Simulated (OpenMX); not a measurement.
TePd:

```xyz
2
Lattice="4.0348 0.0000 0.0000 -2.0174 3.4942 0.0000 0.0000 0.0000 3.9377" Properties=species:S:1:pos:R:3 pbc="T T T"
Pd    0.0000    0.0000    0.0000
Te    2.0174    1.1647    1.9689
```

Measurements of this composition are mostly on another form, of space group No. 194.

Base run:

```yaml
Program: OpenMX 3.8.5
Functional: PBE
Dispersion: D3(BJ)
Potentials_or_basis: OpenMX 2013 PBE set, Pd7.0-s3p2d2, Te7.0-s3p2d2f1, grid cutoff 500 Ry
k_mesh: 7 × 7 × 5
Occupations: fermi-dirac, width 0.05 eV
Spin: no spin polarisation
```

Its results: band gap on the k mesh none (metal or under the smearing width); pressure -12.6 GPa; largest force 0.005 eV/Å.

The run is repeated on the same cell with these changes: dispersion from D3(BJ) to D3. What comes out?

Band gap on the k mesh none (metal or under the smearing width); pressure -11.8 GPa; largest force 0.005 eV/Å.

Caveats: the basis of atomic orbitals isn't converged, which shifts pressures, moduli and gaps; pairwise dispersion overbinds metals, which lowers pressure and volume.

Wall-clock times with 2 atoms in the input: PBE+D3 single point, 73 s; PBE+D3(BJ) single point, 74 s. They ran on one thread of Arm Neoverse V2. Each time covers all that its run computed. The hosts were shared with other jobs, which can slow a run.
